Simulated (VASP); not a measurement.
# BeSe (P6_3/mmc) in VASP: a series of runs

Aim: see how the results for BeSe move with the level of theory and the settings. Levels: r2SCAN, PBE. Tasks: single point.

Program: VASP 6.6.1. These are calculated values, not measurements. Logs are shortened: lines on timing, memory, paths and dates and some standing lists are left out, and cuts for length are marked.

## 1. The cell of the first run

The structure is hexagonal, space group P6_3/mmc (No. 194). The conventional cell has a = 3.875 Å, b = 3.875 Å, c = 6.661 Å, α = 90.00°, β = 90.00°, γ = 120.00°. Be (site symmetry -6m2) has 3 Se at 2.24 Å as nearest neighbours. Se (site symmetry -6m2) is surrounded by 3 Be at 2.24 Å.

The cell was built by a generator and needn't be a form met in nature.

## 2. Single point, r2SCAN (epitaxial_xy strain +5.6%)

Input file POSCAR:

```
BeSe
1.0
    3.8746253628      0.0000000000      0.0000000000
   -1.9373126814      3.3555239943      0.0000000000
    0.0000000000      0.0000000000      6.6614893557
Be Se
2 2
Direct
    0.3333333333      0.6666666667      0.2500000000
    0.6666666667      0.3333333333      0.7500000000
    0.6666666667      0.3333333333      0.2500000000
    0.3333333333      0.6666666667      0.7500000000
```

Input file INCAR.step1:

```
SYSTEM = BeSe
PREC     = Accurate       ! precision mode
ENCUT    = 520            ! plane-wave cutoff, eV
ISMEAR   = 0              ! smearing method
SIGMA    = 0.01           ! smearing width, eV
LREAL    = .False.        ! projectors in reciprocal space
LASPH    = .True.         ! aspherical terms in the spheres
NELM     = 100            ! most SCF steps
NBANDS   = 16             ! bands
GGA      = PE             ! functional
ALGO     = Normal         ! electronic algorithm
EDIFF    = 1E-4           ! SCF threshold, eV
LWAVE    = .True.         ! write WAVECAR
LCHARG   = .False.        ! write CHGCAR
```

Input file INCAR.step2:

```
SYSTEM = BeSe
PREC     = Accurate       ! precision mode
ENCUT    = 520            ! plane-wave cutoff, eV
EDIFF    = 1E-6           ! SCF threshold, eV
ISMEAR   = 0              ! smearing method
SIGMA    = 0.01           ! smearing width, eV
LREAL    = .False.        ! projectors in reciprocal space
LASPH    = .True.         ! aspherical terms in the spheres
NELM     = 100            ! most SCF steps
ALGO     = Normal         ! electronic algorithm
ISIF     = 2              ! what is computed and relaxed
LWAVE    = .False.        ! write WAVECAR
LCHARG   = .False.        ! write CHGCAR
METAGGA  = R2SCAN         ! meta-GGA
LMIXTAU  = .True.       
NBANDS   = 16             ! bands
ISTART   = 1
```

Input file KPOINTS:

```
Automatic mesh
0
Gamma
  12 12 4
  0 0 0
```

Potentials or basis: VASP PAW PBE potentials, release 64 (Be, Se).

Launch:

```sh
cat potpaw_PBE.64/Be/POTCAR potpaw_PBE.64/Se/POTCAR > POTCAR
cp INCAR.step1 INCAR
mpirun -np 1 vasp_std > vasp.out
cp INCAR.step2 INCAR
mpirun -np 1 vasp_std > vasp.out
```

OUTCAR:

```text
SYSTEM = BeSe
   PREC = Accurate
   ENCUT = 520
   EDIFF = 1E-6
   ISMEAR = 0
   LREAL = .False.
   LASPH = .True.
   NELM = 100
   ISIF = 2
   METAGGA = R2SCAN
   ISTART = 1

 ion  position               nearest neighbor table
   1  0.333  0.667  0.250-   3 2.24   3 2.24   3 2.24
   2  0.667  0.333  0.750-   4 2.24   4 2.24   4 2.24
   3  0.667  0.333  0.250-   1 2.24   1 2.24   1 2.24
   4  0.333  0.667  0.750-   2 2.24   2 2.24   2 2.24

  LATTYP: Found a hexagonal cell.
 ALAT       =     3.8746253628
 C/A-ratio  =     1.7192602463

  Lattice vectors:

 A1 = (   3.8746253628,   0.0000000000,   0.0000000000)
 A2 = (  -1.9373126814,   3.3555239943,   0.0000000000)
 A3 = (   0.0000000000,   0.0000000000,   6.6614893557)

Analysis of symmetry for initial positions (statically):
=====================================================================
 Subroutine PRICEL returns:
 Original cell was already a primitive cell.

 Routine SETGRP: Setting up the symmetry group for a
 hexagonal supercell.

 Subroutine GETGRP returns: Found 24 space group operations
 (whereof 12 operations were pure point group operations)
 out of a pool of 24 trial point group operations.

The static configuration has the point symmetry D_3d.
 The point group associated with its full space group is D_6h.

Analysis of symmetry for dynamics (positions and initial velocities):
=====================================================================
 Subroutine PRICEL returns:
 Original cell was already a primitive cell.

 Routine SETGRP: Setting up the symmetry group for a
 hexagonal supercell.

 Subroutine GETGRP returns: Found 24 space group operations
 (whereof 12 operations were pure point group operations)
 out of a pool of 24 trial point group operations.

The dynamic configuration has the point symmetry D_3d.
 The point group associated with its full space group is D_6h.

 Subroutine INISYM returns: Found 24 space group operations
 (whereof 12 operations are pure point group operations),
 and found     1 'primitive' translations

----------------------------------------------------------------------------------------

                                     Primitive cell

  volume of cell :      86.6087

  direct lattice vectors                    reciprocal lattice vectors
     3.874625363  0.000000000  0.000000000     0.258089468  0.149008024  0.000000000
    -1.937312681  3.355523994  0.000000000     0.000000000  0.298016048  0.000000000
     0.000000000  0.000000000  6.661489356     0.000000000  0.000000000  0.150116580

  length of vectors
     3.874625363  3.874625363  6.661489356     0.298016048  0.298016048  0.150116580

  position of ions in fractional coordinates (direct lattice)
     0.333333333  0.666666667  0.250000000
     0.666666667  0.333333333  0.750000000
     0.666666667  0.333333333  0.250000000
     0.333333333  0.666666667  0.750000000

  ion indices of the primitive-cell ions
   primitive index   ion index
                 1           1
                 2           2
                 3           3
                 4           4

----------------------------------------------------------------------------------------

 KPOINTS: Automatic mesh

Automatic generation of k-mesh.
 Grid dimensions read from file:
 generate k-points for:   12   12    4

 Generating k-lattice:

  Cartesian coordinates                     Fractional coordinates (reciprocal lattice)
     0.021507456  0.012417335  0.000000000     0.083333333  0.000000000  0.000000000
     0.000000000  0.024834671  0.000000000     0.000000000  0.083333333  0.000000000
     0.000000000  0.000000000  0.037529145     0.000000000  0.000000000  0.250000000

  Length of vectors
     0.024834671  0.024834671  0.037529145

  Shift w.r.t. Gamma in fractional coordinates (k-lattice)
     0.000000000  0.000000000  0.000000000

 Subroutine IBZKPT returns following result:
 ===========================================

 Found     57 irreducible k-points:

 Following reciprocal coordinates:
            Coordinates               Weight
  0.000000  0.000000  0.000000      1.000000
  0.083333  0.000000  0.000000      6.000000
  0.166667  0.000000  0.000000      6.000000
  0.250000  0.000000  0.000000      6.000000
  0.333333  0.000000  0.000000      6.000000
  0.416667  0.000000  0.000000      6.000000
[... 16 lines left out ...]
  0.250000  0.000000  0.250000     12.000000
  0.333333  0.000000  0.250000     12.000000
 [... further k-points ...]
   k-points           NKPTS =     57   k-points in BZ     NKDIM =     57   number of bands    NBANDS=     16
   number of dos      NEDOS =    301   number of ions     NIONS =      4
   total plane-waves  NPLWV =  45000
   dimension x,y,z NGX =    30 NGY =   30 NGZ =   50
   dimension x,y,z NGXF=    60 NGYF=   60 NGZF=  100
   ions per type =               2   2
   NGX,Y,Z   is equivalent  to a cutoff of  12.87, 12.87, 12.48 a.u.
   NGXF,Y,Z  is equivalent  to a cutoff of  25.74, 25.74, 24.96 a.u.
 SYSTEM =  BeSe
   PREC   = accura    normal or accurate (medium, high low for compatibility)
   ISTART =      1    job   : 0-new  1-cont  2-samecut
   ICHARG =      0    charge: 1-file 2-atom 10-const
   ISPIN  =      1    spin polarized calculation?
   LNONCOLLINEAR =      F non collinear calculations
   LSORBIT =      F    spin-orbit coupling
   LASPH  =      T    aspherical Exc in radial PAW
   ENCUT  =  520.0 eV  38.22 Ry    6.18 a.u.   7.20  7.20 12.39*2*pi/ulx,y,z
   NELM   =    100;   NELMIN=  2; NELMDL=  0     # of ELM steps
   EDIFF  = 0.1E-05   stopping-criterion for ELM
   LREAL  =      F    real-space projection
   EDIFFG = 0.1E-04   stopping-criterion for IOM
   NSW    =      0    number of steps for IOM
   IBRION =     -1    ionic relax: 0-MD 1-quasi-New 2-CG
   NFREE  =      0    steps in history (QN), initial steepest desc. (CG)
   ISIF   =      2    stress and relaxation
   ISYM   =      2    0-nonsym 1-usesym 2-fastsym
   POTIM  = 0.5000    time-step for ionic-motion
   TEBEG  =    0.0;   TEEND  =   0.0 temperature during run
   PSTRESS=    0.0 pullay stress
   NELECT =      16.0000    total number of electrons
   NUPDOWN=      -1.0000    fix difference up-down
   EMIN   =  10.00;   EMAX   =-10.00  energy-range for DOS
   EFERMI =   0.00;   METHOD = LEGACY
   ISMEAR =     0;   SIGMA  =   0.01  broadening in eV -4-tet -1-fermi 0-gaus
   EFERMI_NEDOS =   21; number of points for ismear=-14 and -15
   IALGO  =     38    algorithm
   IMIX   =      4    mixing-type and parameters
     AMIX     =   0.40;   BMIX     =  1.00
     AMIX_MAG =   1.60;   BMIX_MAG =  1.00
  volume/ion in A,a.u.               =      21.65       146.12
  Fermi-wavevector in a.u.,A,eV,Ry     =   0.932383  1.761948 11.828063  0.869338
  Thomas-Fermi vector in A             =   2.058975
   LORBIT       =      0    0 simple, 1 ext, 2 COOP (PROOUT), +10 PAW based schemes
   METAGGA = R2SCAN    functional components
   LHFCALC =     F    Hartree Fock is set to
   AEXX    =    0.0000 exact exchange contribution
   IVDW    =     0    specifies the selected vdW correction
   LEPSILON=     F    determine dielectric tensor
   LRPA    =     F    only Hartree local field effects (RPA)
 non-spin polarized calculation
 Gauss-broadening in eV      SIGMA  =   0.01
  energy-cutoff  :      520.00
  volume of cell :       86.61
 maximum number of plane-waves:      2361
 NGX is ok and might be reduce to    30
   NGX = 15   NGY = 15   NGZ = 25

 number of electron      15.9999996 magnetization

 Free energy of the ion-electron system (eV)
  ---------------------------------------------------
  ext. energy  EPLUGINS =         0.00000000
  ---------------------------------------------------
  free energy    TOTEN  =       -39.88862733 eV

  energy without entropy =      -39.88862733  energy(sigma->0) =      -39.88862733

 E-fermi :   1.5709     XC(G=0):  -8.7947

 val. band max:        1.5085598335   @ k =   0.1667   0.0000   0.0000
 cond. band min:       4.8444736671   @ k =   0.5000   0.0000   0.0000
 fundamental gap:      3.3359138336
 Fermi energy:         1.5708771535

 k-point     1 :       0.0000    0.0000    0.0000
  band No.  band energies     occupation
      1     -12.0160      2.00000
      2     -11.3427      2.00000
      3      -2.5298      2.00000
      4      -0.1591      2.00000
      5      -0.1591      2.00000
      6       0.3084      2.00000
[... 8 lines left out ...]
     15       8.5493      0.00000
     16       9.8338      0.00000

 k-point     2 :       0.0833    0.0000    0.0000
  band No.  band energies     occupation
      1     -11.9709      2.00000
      2     -11.3108      2.00000
      3      -2.4545      2.00000
      4      -0.5173      2.00000
      5      -0.2729      2.00000
      6      -0.0596      2.00000
[... 8 lines left out ...]
     15       8.1967      0.00000
     16       9.9694      0.00000

 k-point     3 :       0.1667    0.0000    0.0000
  band No.  band energies     occupation
      1     -11.8414      2.00000
      2     -11.2226      2.00000
      3      -2.2320      2.00000
      4      -1.3222      2.00000
      5      -0.8730      2.00000
      6      -0.5503      2.00000
[... 8 lines left out ...]
     15       8.4738      0.00000
     16       9.8552      0.00000

 k-point     4 :       0.2500    0.0000    0.0000
  band No.  band energies     occupation
      1     -11.6461      2.00000
      2     -11.1006      2.00000
      3      -2.2024      2.00000
      4      -1.8750      2.00000
      5      -1.7601      2.00000
      6      -0.8731      2.00000
[... 8 lines left out ...]
     15       9.0686      0.00000
     16       9.6037      0.00000
[... 324 lines left out ...]
 k-point    22 :       0.1667    0.0000    0.2500
  band No.  band energies     occupation
      1     -11.7608      2.00000
      2     -11.3249      2.00000
      3      -1.9393      2.00000
      4      -1.1366      2.00000
      5      -1.0079      2.00000
      6      -0.4778      2.00000
[... 8 lines left out ...]
     15       8.3244      0.00000
     16       9.3251      0.00000

 k-point    23 :       0.2500    0.0000    0.2500
  band No.  band energies     occupation
      1     -11.5737      2.00000
      2     -11.1891      2.00000
      3      -2.3112      2.00000
      4      -1.9162      2.00000
      5      -1.2727      2.00000
      6      -0.7960      2.00000
[... 8 lines left out ...]
     15       9.1638      0.00000
     16       9.4527      0.00000

 k-point    24 :       0.3333    0.0000    0.2500
  band No.  band energies     occupation
      1     -11.3602      2.00000
      2     -11.0515      2.00000
      3      -2.9880      2.00000
      4      -2.6692      2.00000
      5      -1.0716      2.00000
      6      -0.9151      2.00000
[... 8 lines left out ...]
     15      10.2961      0.00000
     16      10.7850      0.00000

 [... further k-points ...]
[... 5 lines left out ...]
  --------------------------------------------------------------------------------------
  -------------------------------------------------------------------------------------
  Total       -5.5601792     -5.5601792     -0.0397512      0.0000000      0.0000000      0.0000000
  in kB     -102.8579737   -102.8579737     -0.7353596      0.0000000      0.0000000      0.0000000
  external PRESSURE =     -68.8171023 kB  Pullay stress =       0.0000000 kB

 VOLUME and BASIS-vectors are now :
 -----------------------------------------------------------------------------
  energy-cutoff  :      520.00
  volume of cell :       86.61
      direct lattice vectors                 reciprocal lattice vectors
     3.874625363  0.000000000  0.000000000     0.258089468  0.149008024  0.000000000
    -1.937312681  3.355523994  0.000000000     0.000000000  0.298016048  0.000000000
     0.000000000  0.000000000  6.661489356     0.000000000  0.000000000  0.150116580

 POSITION                                       TOTAL-FORCE (eV/Angst)
 -----------------------------------------------------------------------------------
     -0.00000      2.23702      1.66537         0.000000      0.000000      0.000000
      1.93731      1.11851      4.99612         0.000000     -0.000000      0.000000
      1.93731      1.11851      1.66537        -0.000000     -0.000000      0.000000
     -0.00000      2.23702      4.99612         0.000000      0.000000      0.000000
 -----------------------------------------------------------------------------------
    total drift:                                0.000000     -0.000000      0.000000

  FREE ENERGIE OF THE ION-ELECTRON SYSTEM (eV)
  ---------------------------------------------------
  free  energy   TOTEN  =       -39.8886273262 eV

  energy  without entropy=      -39.8886273262  energy(sigma->0) =      -39.88862733
```

Run time: 2.3 min. Hardware: 1 thread of Intel Xeon 6975P-C (Granite Rapids), shared host; peak memory 0.25 GiB.

Results:

| Item | Value |
| --- | --- |
| Free energy | -39.8886 eV |
| Pressure | -6.9 GPa |
| Band gap on the k mesh | 3.34 eV, indirect (least direct gap 3.37 eV) |

Stress tensor (GPa, compression positive):
```
-10.29   0.00   0.00
  0.00 -10.29   0.00
  0.00   0.00  -0.07
```

Levels at points of the mesh, in eV from the valence-band top:
```
           k point  band 4  band 5  band 6  band 7  band 8  band 9  band 10  band 11  band 12  band 13
(0.00, 0.00, 0.00)   -1.67   -1.67   -1.20   -1.20   -0.04    3.34     3.41     5.14     5.14     5.93
(0.50, 0.00, 0.00)   -4.74   -2.91   -2.28   -2.17   -0.77    3.34     4.31     4.32     6.06     8.83
(0.00, 0.00, 0.50)   -2.46   -1.44   -1.44   -1.44   -1.44    3.88     3.88     5.47     5.47     5.47
(0.50, 0.00, 0.50)   -5.09   -2.61   -2.61   -0.96   -0.96    3.63     3.63     3.99     3.99    10.14
```

Caveat: the PAW data sets were made with another functional, which shifts forces and pressure a little.

## 3. Single point, PBE (epitaxial_xy strain +5.6%)

Input file INCAR:

```
PREC = Accurate
ENCUT = 520
EDIFF = 1E-6
ISMEAR = -1
SIGMA = 0.02
LREAL = F
LASPH = T
NELM = 100
ALGO = Fast
ISIF = 2
LWAVE = F
LCHARG = F
GGA = PE
NBANDS = 16
```

Input file KPOINTS:

```
Automatic mesh
0
Gamma
  12 12 4
```

POSCAR is that of step 2.

Potentials or basis: VASP PAW PBE potentials, release 64 (Be, Se).

Launch:

```sh
cat potpaw_PBE.64/Be/POTCAR potpaw_PBE.64/Se/POTCAR > POTCAR
mpirun -np 1 vasp_std > vasp.out
```

Run time: 32 s. Hardware: 1 thread of Intel Xeon 6975P-C (Granite Rapids), shared host; peak memory 0.24 GiB.

It converged, with:

```yaml
Free_energy: -16.5839 eV
Pressure: -6.0 GPa
Band_gap_on_the_k_mesh: 2.67 eV, indirect (least direct gap 2.71 eV)
```

Stress tensor (GPa, compression positive):
```
-8.87  0.00  0.00
 0.00 -8.87  0.00
 0.00  0.00 -0.31
```

Levels at points of the mesh, in eV from the valence-band top:
| k point | band 5 | band 6 | band 7 | band 8 | band 9 | band 10 | band 11 | band 12 |
| --- | --- | --- | --- | --- | --- | --- | --- | --- |
| (0.00, 0.00, 0.00) | -1.63 | -1.18 | -1.18 | -0.04 | 2.67 | 2.81 | 4.60 | 4.60 |
| (0.50, 0.00, 0.00) | -2.84 | -2.24 | -2.17 | -0.78 | 2.86 | 3.74 | 3.77 | 5.39 |
| (0.00, 0.00, 0.50) | -1.41 | -1.41 | -1.41 | -1.41 | 3.25 | 3.25 | 4.92 | 4.92 |
| (0.50, 0.00, 0.50) | -2.56 | -2.56 | -0.96 | -0.96 | 3.07 | 3.07 | 3.45 | 3.45 |

Caveat: this functional lacks dispersion, which binds the layers, so the pressure and a relaxed spacing across them are unreliable.
